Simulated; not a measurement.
# ThH2 (I4/mmm): how the settings move a single-point run

How sensitive is a single-point run of ThH2 (I4/mmm) to its settings? A reference run comes first, then three runs with altered input.

Computed with an electronic-structure code (reference: DFT PBE, scalar-relativistic, plane waves, PAW, unless a step's input says otherwise).

21 further runs of the same task are left out: 21 set aside as unsound or not needed.

### 1 Starting point

The structure is tetragonal, space group I4/mmm (No. 139). The conventional cell has a = 4.100 Å, b = 4.100 Å, c = 5.030 Å, α = 90.00°, β = 90.00°, γ = 90.00°. Around Th (site symmetry 4/mmm) lie 8 H at 2.40 Å. H (site symmetry -4m2) has 4 Th at 2.40 Å as nearest neighbours.

Structure file:

```
Th H
1.0
    -2.05000    2.05000    2.51500
     2.05000   -2.05000    2.51500
     2.05000    2.05000   -2.51500
Th H
1 2
Direct
  0.00000 0.00000 0.00000
  0.75000 0.25000 0.50000
  0.25000 0.75000 0.50000
```

### 2 The reference run

input.yaml

```yaml
crystal:
  lattice:
    - [-2.0500008082, 2.0500008082, 2.5150009914]
    - [2.0500008082, -2.0500008082, 2.5150009914]
    - [2.0500008082, 2.0500008082, -2.5150009914]
  atoms:
    - { symbol: Th, position: [0.0, 0.0, 0.0] }
    - { symbol: H, position: [0.75, 0.25, 0.5] }
    - { symbol: H, position: [0.25, 0.75, 0.5] }
basis:
  ecutwfc: 420
  ecutrho_ratio: 4
kpoints:
  mp_grid: { grid: [8, 8, 8] }
hamiltonian:
  xc: pbe
scf:
  occupations: { method: gaussian, width: 0.05 }
output:
  forces: true
  stress: true
  eigenvalues: true
```

Launch:

```sh
dft run input.yaml --threads 4 --pin off --max-ram 6144MiB --backend cpu --events-out ev --progress --plain --runs-dir out
```

The main lines of its log:

```text
[...]
Basis set: ecut = 420 eV, 845 PW (Γ), exchange–correlation on 54×54×54 points (8 copies of the dense FFT grid, shifted against one another)
[...]
k-points: 59 of 512
[...]
SCF iter   1: F=—  HF=-13266.840911 eV  |F-HF|=—  |Δ(HF+E_count)|=         —  Δρ=3.20e-3  dr2=1.87e-3  ethr=1.77e-3  ⟨swp⟩=4.0  Hψ=3155  notcnv=0
preconditioner: auto → Kerker (q_TF=auto, 2.269 Å⁻¹)  [metal: Δε(μ)=0.037 eV  Ē_g=12.030 eV  σ=0.050 eV  W_gap=0.40  n_scr=12 (ndim 8)  ℏωp=19.8 eV  f_vac=0.000  D(μ)=1.52/eV (n_scr^D=14)]
SCF iter   2: F=—  HF=-13266.841959 eV  |F-HF|=—  |Δ(HF+E_count)|=   1.05e-3  Δρ=1.84e-3  dr2=6.95e-4  ethr=1.33e-5  ⟨swp⟩=2.8  Hψ=1554  notcnv=0
[...]
SCF iter   5: F=-13266.842235 eV  HF=-13266.842235 eV  |F-HF|=2.65e-8  |Δ(HF+E_count)|=   1.02e-7  Δρ=1.44e-5  dr2=5.50e-8  ethr=7.30e-9  ⟨swp⟩=2.4  Hψ=1070  notcnv=0
SCF iter   6: F=-13266.842235 eV  HF=-13266.842235 eV  |F-HF|=1.09e-10  |Δ(HF+E_count)|=   3.14e-8  Δρ=2.54e-6  dr2=2.67e-9  ethr=3.93e-10  ⟨swp⟩=2.8  Hψ=2382  notcnv=0
[...]
SCF converged after 6 iterations
Free energy (F): -13266.842235 eV
[...]
E sigma→0 (E₀):  -13266.841282 eV
[...]
Fermi energy:    12.485052 eV
[...]
  P = ⅓ Tr σ = -3.3238 GPa (-33.238 kbar)
[...]
```

It took 1.1 s on 4 threads of Arm Neoverse V1, shared host; peak memory 0.33 GiB.

### 3 Changing settings: chi_scale 0.3

input.yaml, as its differences from that of step 2:

```diff
@@ -18,2 +18,3 @@
   occupations: { method: gaussian, width: 0.05 }
+  initial_density: { chi_scale: 0.3 }
 output:
@@ -21,2 +22 @@
   stress: true
-  eigenvalues: true
```

Launch:

```sh
dft run input.yaml --threads 4 --pin off --max-ram 6144MiB --backend cpu --events-out ev --progress --plain --runs-dir out
```

What it wrote:

```text
Warning: RAYON_NUM_THREADS=4 ignored (pool sized by the plan → 4); use --threads N
Engine: dft, aarch64-unknown-linux-gnu
Pseudopotentials: kind: paw
Pseudopotential: Th, paw, valence charge 12, recommended cutoff 420 eV (normal), Th.paw
Pseudopotential: H, paw, valence charge 1, recommended cutoff 420 eV (normal), H.paw
Functional definition: PBE
  parameter kappa = 0.804
  parameter beta = 0.06672455060314922
  exchange = pbe_x(kappa = kappa, mu = beta*pi^2/3)
  correlation = pbe_c(beta = beta)
Crystal: 3 atoms, lattice volume = 42.277 Å³
Basis set: ecut = 420 eV, 845 PW (Γ), exchange–correlation on 54×54×54 points (8 copies of the dense FFT grid, shifted against one another)
Bands: 11, of which v1, the nominal top of the filled ones, is band 7 counted from 1 (6 counted from 0)
Symmetry: 16 space group operations
Space group: I4/mmm (ITA 139), of the structure as read, at distance tolerance 3.5e-5 Å
k-points: 59 of 512
Non-local potential: Th, projectors of the file, l = 0: 3, l = 1: 2, l = 2: 2, l = 3: 3
Non-local potential: H, projectors of the file, l = 0: 2, l = 1: 1
PAW form: soft (Blöchl's): semilocal exchange-correlation on the pseudo side does not see the compensation charge
PAW one-centre angular grid: Th, 590 points (default); XC on 64 Gauss nodes
PAW one-centre angular grid: H, 110 points (default); XC on 64 Gauss nodes
Initial density: superposition of atomic densities (chi_scale 0.3, normalization cell, long waves kept (reshape's long-wave potential 0.00 eV rms))
Initial wavefunctions: pseudopotential atomic-orbital guess
Functional: x = pbe(κ = 0.804, μ = 0.2195149727645171), c = pbe(β = 0.06672455060314922)
SCF iter   1: F=—  HF=-13267.377928 eV  |F-HF|=—  |Δ(HF+E_count)|=         —  Δρ=5.20e-2  dr2=1.37e0  ethr=3.10e-3  ⟨swp⟩=4.0  Hψ=3208  notcnv=0
preconditioner: auto → Kerker (q_TF=auto, 2.269 Å⁻¹)  [metal: Δε(μ)=0.041 eV  Ē_g=12.532 eV  σ=0.050 eV  W_gap=0.42  n_scr=12 (ndim 8)  ℏωp=19.8 eV  f_vac=0.000  D(μ)=0.72/eV (n_scr^D=0)]
SCF iter   2: F=—  HF=-13266.995909 eV  |F-HF|=—  |Δ(HF+E_count)|=   3.82e-1  Δρ=2.68e-2  dr2=3.96e-1  ethr=3.10e-3  ⟨swp⟩=2.6  Hψ=1616  notcnv=0
preconditioner: auto → none  [insulator: Δε(μ)=0.057 eV  Ē_g=12.331 eV  σ=0.050 eV  W_gap=0.54  n_scr=12 (ndim 8)  ℏωp=19.8 eV  f_vac=0.000  D(μ)=0.80/eV (n_scr^D=0)  ε∞_Penn≈3.6]
SCF iter   3: F=—  HF=-13266.842802 eV  |F-HF|=—  |Δ(HF+E_count)|=   1.53e-1  Δρ=4.08e-3  dr2=5.73e-3  ethr=2.83e-3  ⟨swp⟩=3.9  Hψ=1450  notcnv=0
SCF iter   4: F=—  HF=-13266.842530 eV  |F-HF|=—  |Δ(HF+E_count)|=   2.73e-4  Δρ=1.08e-3  dr2=7.24e-4  ethr=4.10e-5  ⟨swp⟩=2.0  Hψ=1741  notcnv=0
SCF iter   5: F=—  HF=-13266.842251 eV  |F-HF|=—  |Δ(HF+E_count)|=   2.79e-4  Δρ=2.57e-4  dr2=4.02e-5  ethr=5.17e-6  ⟨swp⟩=3.0  Hψ=1298  notcnv=0
SCF iter   6: F=—  HF=-13266.842235 eV  |F-HF|=—  |Δ(HF+E_count)|=   1.60e-5  Δρ=1.91e-5  dr2=1.69e-7  ethr=2.87e-7  ⟨swp⟩=2.1  Hψ=980  notcnv=0
SCF iter   7: F=-13266.842235 eV  HF=-13266.842235 eV  |F-HF|=4.60e-10  |Δ(HF+E_count)|=   6.19e-8  Δρ=2.12e-6  dr2=1.23e-9  ethr=7.14e-10  ⟨swp⟩=4.8  Hψ=2247  notcnv=0
SCF 1 converged in 7 iterations: F = -13266.842235 eV  dr2 = 1.23e-9
SCF converged after 7 iterations
Free energy (F): -13266.842235 eV
Harris-Foulkes:  -13266.842235 eV  (|F-HF|=4.60e-10)
Internal energy: -13266.840328 eV  (E = F + TS)
E sigma→0 (E₀):  -13266.841282 eV
Entropy (-TS):   -0.001907 eV (-0.636 meV/atom)
Fermi energy:    12.485045 eV
--- Per-component energies (eV) ---
  E_band       = -36.255781
  E_kinetic    = 250.894375
  E_local      = -393.744040  (includes V_loc(G=0)·N_el)
  E_nonlocal   = 159.798938
  E_hartree    = 97.158477
  E_xc         = -406.802648
  E_vxc        = -200.707987  (∫ρ·V_xc dr)
  E_paw        = -12048.797072  (= ΣΔE_a)
  E_vpaw       = -46.811701  (= ΣTr[D̂ρ^β])
  E_aug_tail   = -0.002433  (compensation charges beyond the density's cutoff)
  E_ewald      = -925.345926
  E_smearing   = -0.001907  (= −TS)
  E_closure    = -0.000000  (closes the sum)
  Σ components = -13266.842235   (vs F -13266.842235, Δ=0.00e0)
--- Forces (eV/Å), atoms counted from 1 ---
  atom   1  Th     0.00000000     0.00000000    -0.00000000
  atom   2  H      0.00000000     0.00000000     0.00000000
  atom   3  H      0.00000000     0.00000000     0.00000000
  max |Σ_I F_I| component: 5.42e-20 eV/Å
--- Stress (GPa, compression-positive) ---
       -3.377045       0.000000       0.000000
        0.000000      -3.377045       0.000000
        0.000000       0.000000      -3.217256
  P = ⅓ Tr σ = -3.3238 GPa (-33.238 kbar)
```

Wall time 0.64 s (4 threads of Arm Neoverse V1, shared host); peak memory 0.32 GiB.

Same state: the changed start leaves the energy within 0.5 meV/atom. Cost: 7 SCF cycles against 6, 0.64 s against 1.1 s.

### 4 Changing settings: basis.precision f64, mp_grid.shift [0.5, 0.5, 0.5], eigensolver.kind davidson

input.yaml, as its differences from that of step 2:

```diff
@@ -12,4 +12,5 @@
   ecutrho_ratio: 4
+  precision: f64
 kpoints:
-  mp_grid: { grid: [8, 8, 8] }
+  mp_grid: { grid: [8, 8, 8], shift: [0.5, 0.5, 0.5] }
 hamiltonian:
@@ -18,2 +19,3 @@
   occupations: { method: gaussian, width: 0.05 }
+  eigensolver: { kind: davidson }
 output:
@@ -21,2 +23 @@
   stress: true
-  eigenvalues: true
```

Launch:

```sh
dft run input.yaml --threads 4 --pin off --max-ram 6144MiB --backend cpu --events-out ev --progress --plain --runs-dir out
```

What it wrote:

```text
Warning: RAYON_NUM_THREADS=4 ignored (pool sized by the plan → 4); use --threads N
Engine: dft, aarch64-unknown-linux-gnu
Pseudopotentials: kind: paw
Pseudopotential: Th, paw, valence charge 12, recommended cutoff 420 eV (normal), Th.paw
Pseudopotential: H, paw, valence charge 1, recommended cutoff 420 eV (normal), H.paw
Functional definition: PBE
  parameter kappa = 0.804
  parameter beta = 0.06672455060314922
  exchange = pbe_x(kappa = kappa, mu = beta*pi^2/3)
  correlation = pbe_c(beta = beta)
Crystal: 3 atoms, lattice volume = 42.277 Å³
Basis set: ecut = 420 eV, 845 PW (Γ), exchange–correlation on 54×54×54 points (8 copies of the dense FFT grid, shifted against one another)
Bands: 11, of which v1, the nominal top of the filled ones, is band 7 counted from 1 (6 counted from 0)
Symmetry: 16 space group operations
Space group: I4/mmm (ITA 139), of the structure as read, at distance tolerance 3.5e-5 Å
k-points: 56 of 512
Non-local potential: Th, projectors of the file, l = 0: 3, l = 1: 2, l = 2: 2, l = 3: 3
Non-local potential: H, projectors of the file, l = 0: 2, l = 1: 1
PAW form: soft (Blöchl's): semilocal exchange-correlation on the pseudo side does not see the compensation charge
PAW one-centre angular grid: Th, 590 points (default); XC on 64 Gauss nodes
PAW one-centre angular grid: H, 110 points (default); XC on 64 Gauss nodes
Initial density: superposition of atomic densities (neutral atoms: chi_scale 0, normalization atom), corrected by the library's trained network
Initial wavefunctions: pseudopotential atomic-orbital guess
Functional: x = pbe(κ = 0.804, μ = 0.2195149727645171), c = pbe(β = 0.06672455060314922)
SCF iter   1: F=—  HF=-13266.834517 eV  |F-HF|=—  |Δ(HF+E_count)|=         —  Δρ=3.06e-3  dr2=1.33e-3  ethr=1.77e-3  ⟨swp⟩=5.7  Hψ=3115  notcnv=0
preconditioner: auto → none  [insulator: Δε(μ)=0.055 eV  Ē_g=12.014 eV  σ=0.050 eV  W_gap=0.53  n_scr=12 (ndim 8)  ℏωp=19.8 eV  f_vac=0.000  D(μ)=1.48/eV (n_scr^D=14)  ε∞_Penn≈3.7]
SCF iter   2: F=—  HF=-13266.837160 eV  |F-HF|=—  |Δ(HF+E_count)|=   2.64e-3  Δρ=1.51e-3  dr2=2.52e-4  ethr=9.53e-6  ⟨swp⟩=5.2  Hψ=2247  notcnv=0  defer=4
iter 3 solved again at ethr=4.12e-8 eV; its pass at ethr=1.80e-6 eV (dr2=5.77e-6 eV) is discarded
SCF iter   3: F=—  HF=-13266.837506 eV  |F-HF|=—  |Δ(HF+E_count)|=   3.46e-4  Δρ=2.05e-4  dr2=5.23e-6  ethr=4.12e-8  ⟨swp⟩=5.9  Hψ=2818  notcnv=0
automatic band count: iteration 3 solves 10 bands in place of 11: the levels show a gap, and the empty bands left out lie too high to hold charge; the band table lists the bands solved (type scf.n_extra_bands for more)
eigensolver tolerance schedule: the retry pair's looser diagonalisation over-reported the residual by 0.10 of it (diagonalisation noise at 0.11 of the residual, at the tolerance the schedule requests for it); recorded, not acted on — ethr = c·dr2/N_el stays at c = 1.0e-1
SCF iter   4: F=—  HF=-13266.837510 eV  |F-HF|=—  |Δ(HF+E_count)|=   4.78e-6  Δρ=3.66e-5  dr2=3.73e-7  ethr=3.73e-8  ⟨swp⟩=4.2  Hψ=1277  notcnv=0
iter 5 did not close the SCF: its close was put off for the readings that it lacked (scf_convergence_deferred on its scf_iter line)
SCF iter   5: F=-13266.837511 eV  HF=-13266.837511 eV  |F-HF|=5.89e-9  |Δ(HF+E_count)|=   5.39e-8  Δρ=1.04e-5  dr2=1.24e-8  ethr=2.66e-9  ⟨swp⟩=4.9  Hψ=1453  notcnv=0
SCF iter   6: F=-13266.837511 eV  HF=-13266.837511 eV  |F-HF|=1.07e-10  |Δ(HF+E_count)|=   1.55e-8  Δρ=1.70e-6  dr2=5.03e-10  ethr=8.83e-11  ⟨swp⟩=5.9  Hψ=1719  notcnv=0
SCF 1 converged in 6 iterations: F = -13266.837511 eV  dr2 = 5.03e-10
  Residual-converged pass: ⟨swp⟩=3.2  Hψ=1300  notcnv=0  max |occ|·‖R‖ = 6.5e-6 eV (tolerance 6.7e-6 eV)  dr2=5.14e-10  dr2_onsite=1.30e-10  max |Δocc| = 9.1e-10
SCF converged after 6 iterations
Free energy (F): -13266.837511 eV
Harris-Foulkes:  -13266.837511 eV  (|F-HF|=1.07e-10)
Internal energy: -13266.835663 eV  (E = F + TS)
E sigma→0 (E₀):  -13266.836587 eV
Entropy (-TS):   -0.001847 eV (-0.616 meV/atom)
Fermi energy:    12.510382 eV
--- Per-component energies (eV) ---
  E_band       = -36.169389
  E_kinetic    = 250.933161
  E_local      = -393.939861  (includes V_loc(G=0)·N_el)
  E_nonlocal   = 159.911723
  E_hartree    = 97.245336
  E_xc         = -406.780936
  E_vxc        = -200.683001  (∫ρ·V_xc dr)
  E_paw        = -12048.856728  (= ΣΔE_a)
  E_vpaw       = -46.879420  (= ΣTr[D̂ρ^β])
  E_aug_tail   = -0.002433  (compensation charges beyond the density's cutoff)
  E_ewald      = -925.345926
  E_smearing   = -0.001847  (= −TS)
  E_closure    = -0.000000  (closes the sum)
  Σ components = -13266.837511   (vs F -13266.837511, Δ=0.00e0)
--- Forces (eV/Å), atoms counted from 1 ---
  atom   1  Th     0.00000000     0.00000000    -0.00000000
  atom   2  H     -0.00000000    -0.00000000     0.00000000
  atom   3  H     -0.00000000    -0.00000000     0.00000000
  max |Σ_I F_I| component: 3.52e-19 eV/Å
--- Stress (GPa, compression-positive) ---
       -3.539422       0.000000      -0.000000
        0.000000      -3.539422       0.000000
        0.000000       0.000000      -2.826902
  P = ⅓ Tr σ = -3.3019 GPa (-33.019 kbar)
```

Wall time 0.66 s (4 threads of Arm Neoverse V1, shared host); peak memory 0.32 GiB.

Changing the arithmetic precision, k-point mesh and solver moves the energy by +1.6 meV/atom. Sampling errors of the energy have no fixed sign. Of the settings changed, the mesh is the one that moves energies this far. Cost: 0.66 s against 1.1 s.

### 5 Variant: accuracy low

input.yaml, as its differences from that of step 2:

```diff
@@ -21,2 +21,2 @@
   stress: true
-  eigenvalues: true
+accuracy: low
```

Launch:

```sh
dft run input.yaml --threads 4 --pin off --max-ram 6144MiB --backend cpu --events-out ev --progress --plain --runs-dir out
```

What it wrote:

```text
Warning: RAYON_NUM_THREADS=4 ignored (pool sized by the plan → 4); use --threads N
Engine: dft, aarch64-unknown-linux-gnu
Pseudopotentials: kind: paw
Pseudopotential: Th, paw, valence charge 12, recommended cutoff 420 eV (normal), Th.paw
Pseudopotential: H, paw, valence charge 1, recommended cutoff 420 eV (normal), H.paw
Functional definition: PBE
  parameter kappa = 0.804
  parameter beta = 0.06672455060314922
  exchange = pbe_x(kappa = kappa, mu = beta*pi^2/3)
  correlation = pbe_c(beta = beta)
Crystal: 3 atoms, lattice volume = 42.277 Å³
Basis set: ecut = 420 eV, 845 PW (Γ), exchange–correlation on 54×54×54 points (8 copies of the dense FFT grid, shifted against one another)
Bands: 11, of which v1, the nominal top of the filled ones, is band 7 counted from 1 (6 counted from 0)
Symmetry: 16 space group operations
Space group: I4/mmm (ITA 139), of the structure as read, at distance tolerance 3.5e-5 Å
k-points: 59 of 512
Non-local potential: Th, projectors of the file, l = 0: 3, l = 1: 2, l = 2: 2, l = 3: 3
Non-local potential: H, projectors of the file, l = 0: 2, l = 1: 1
PAW form: soft (Blöchl's): semilocal exchange-correlation on the pseudo side does not see the compensation charge
PAW one-centre angular grid: Th, 590 points (default); XC on 64 Gauss nodes
PAW one-centre angular grid: H, 110 points (default); XC on 64 Gauss nodes
Initial density: superposition of atomic densities (neutral atoms: chi_scale 0, normalization atom), corrected by the library's trained network
Initial wavefunctions: pseudopotential atomic-orbital guess
Functional: x = pbe(κ = 0.804, μ = 0.2195149727645171), c = pbe(β = 0.06672455060314922)
SCF iter   1: F=—  HF=-13266.840911 eV  |F-HF|=—  |Δ(HF+E_count)|=         —  Δρ=3.20e-3  dr2=1.87e-3  ethr=1.77e-3  ⟨swp⟩=4.0  Hψ=3155  notcnv=0
preconditioner: auto → Kerker (q_TF=auto, 2.269 Å⁻¹)  [metal: Δε(μ)=0.037 eV  Ē_g=12.030 eV  σ=0.050 eV  W_gap=0.40  n_scr=12 (ndim 8)  ℏωp=19.8 eV  f_vac=0.000  D(μ)=1.52/eV (n_scr^D=14)]
SCF iter   2: F=—  HF=-13266.841959 eV  |F-HF|=—  |Δ(HF+E_count)|=   1.05e-3  Δρ=1.84e-3  dr2=6.95e-4  ethr=1.33e-5  ⟨swp⟩=2.8  Hψ=1554  notcnv=0
SCF iter   3: F=—  HF=-13266.842237 eV  |F-HF|=—  |Δ(HF+E_count)|=   2.78e-4  Δρ=2.21e-4  dr2=3.01e-5  ethr=4.96e-6  ⟨swp⟩=2.7  Hψ=978  notcnv=0
SCF iter   4: F=—  HF=-13266.842235 eV  |F-HF|=—  |Δ(HF+E_count)|=   2.10e-6  Δρ=6.08e-5  dr2=1.02e-6  ethr=2.15e-7  ⟨swp⟩=2.4  Hψ=816  notcnv=0
iter 5 did not close the SCF: its close was put off for the readings that it lacked (scf_convergence_deferred on its scf_iter line)
SCF iter   5: F=-13266.842235 eV  HF=-13266.842235 eV  |F-HF|=2.65e-8  |Δ(HF+E_count)|=   1.02e-7  Δρ=1.44e-5  dr2=5.50e-8  ethr=7.30e-9  ⟨swp⟩=2.4  Hψ=1070  notcnv=0
SCF iter   6: F=-13266.842235 eV  HF=-13266.842235 eV  |F-HF|=1.09e-10  |Δ(HF+E_count)|=   3.14e-8  Δρ=2.54e-6  dr2=2.67e-9  ethr=3.93e-10  ⟨swp⟩=2.6  Hψ=2256  notcnv=0
SCF 1 converged in 6 iterations: F = -13266.842235 eV  dr2 = 2.67e-9
SCF converged after 6 iterations
Free energy (F): -13266.842235 eV
Harris-Foulkes:  -13266.842235 eV  (|F-HF|=1.09e-10)
Internal energy: -13266.840328 eV  (E = F + TS)
E sigma→0 (E₀):  -13266.841282 eV
Entropy (-TS):   -0.001907 eV (-0.636 meV/atom)
Fermi energy:    12.485052 eV
--- Per-component energies (eV) ---
  E_band       = -36.255525
  E_kinetic    = 250.894224
  E_local      = -393.743555  (includes V_loc(G=0)·N_el)
  E_nonlocal   = 159.798713
  E_hartree    = 97.158272
  E_xc         = -406.802653
  E_vxc        = -200.707995  (∫ρ·V_xc dr)
  E_paw        = -12048.796971  (= ΣΔE_a)
  E_vpaw       = -46.811613  (= ΣTr[D̂ρ^β])
  E_aug_tail   = -0.002433  (compensation charges beyond the density's cutoff)
  E_ewald      = -925.345926
  E_smearing   = -0.001907  (= −TS)
  E_closure    = -0.000000  (closes the sum)
  Σ components = -13266.842235   (vs F -13266.842235, Δ=0.00e0)
--- Forces (eV/Å), atoms counted from 1 ---
  atom   1  Th     0.00000000     0.00000000     0.00000000
  atom   2  H      0.00000000    -0.00000000     0.00000000
  atom   3  H      0.00000000     0.00000000     0.00000000
  max |Σ_I F_I| component: 3.39e-21 eV/Å
--- Stress (GPa, compression-positive) ---
       -3.377031       0.000000      -0.000000
        0.000000      -3.377031      -0.000000
       -0.000000       0.000000      -3.217292
  P = ⅓ Tr σ = -3.3238 GPa (-33.238 kbar)
```

Run time: 0.58 s. Hardware: 4 threads of Arm Neoverse V1, shared host; peak memory 0.33 GiB.

The changed keys (accuracy) make no visible difference here (energy 0.0 meV/atom).

### 6 Comparison

| run | ending | energy change | pressure (GPa) | gap (eV) | force (eV/Å) | cycles | time |
| --- | --- | --- | --- | --- | --- | --- | --- |
| reference | converged | 0 | -3.3 | 0.00 | 0.00 | 6 | 1.1 s |
| 1: chi_scale 0.3 | converged | 0.0 meV/atom | -3.3 | 0.00 | 0.00 | 7 | 0.64 s |
| 2: basis.precision f64, mp_grid.shift [0.5, 0.5, 0.5], eigensolver.kind davidson | converged | +1.6 meV/atom | -3.3 | 0.00 | 0.00 | 6 | 0.66 s |
| 3: accuracy low | converged | 0.0 meV/atom | -3.3 | 0.00 | 0.00 | 6 | 0.58 s |

Residual by cycle in the longest SCF loop of each run; runs are numbered as in the table. The quantity is the density residual dr2, in eV.

| cycle | reference | run 1 | run 2 | run 3 |
| --- | --- | --- | --- | --- |
| 1 | 0.00187 | 1.37 | 0.00133 | 0.00187 |
| 2 | 6.9e-4 | 0.396 | 2.5e-4 | 6.9e-4 |
| 3 | 3.0e-5 | 0.00573 | 5.2e-6 | 3.0e-5 |
| 4 | 1.0e-6 | 7.2e-4 | 3.7e-7 | 1.0e-6 |
| 5 | 5.5e-8 | 4.0e-5 | 1.2e-8 | 5.5e-8 |
| 6 | 2.7e-9 | 1.7e-7 | 5.0e-10 | 2.7e-9 |
| 7 | - | 1.2e-9 | - | - |

**Reading.** Of the converged runs whose energies compare with the reference's, «basis.precision f64, mp_grid.shift [0.5, 0.5, 0.5], eigensolver.kind davidson» moves the energy most (+1.6 meV/atom).
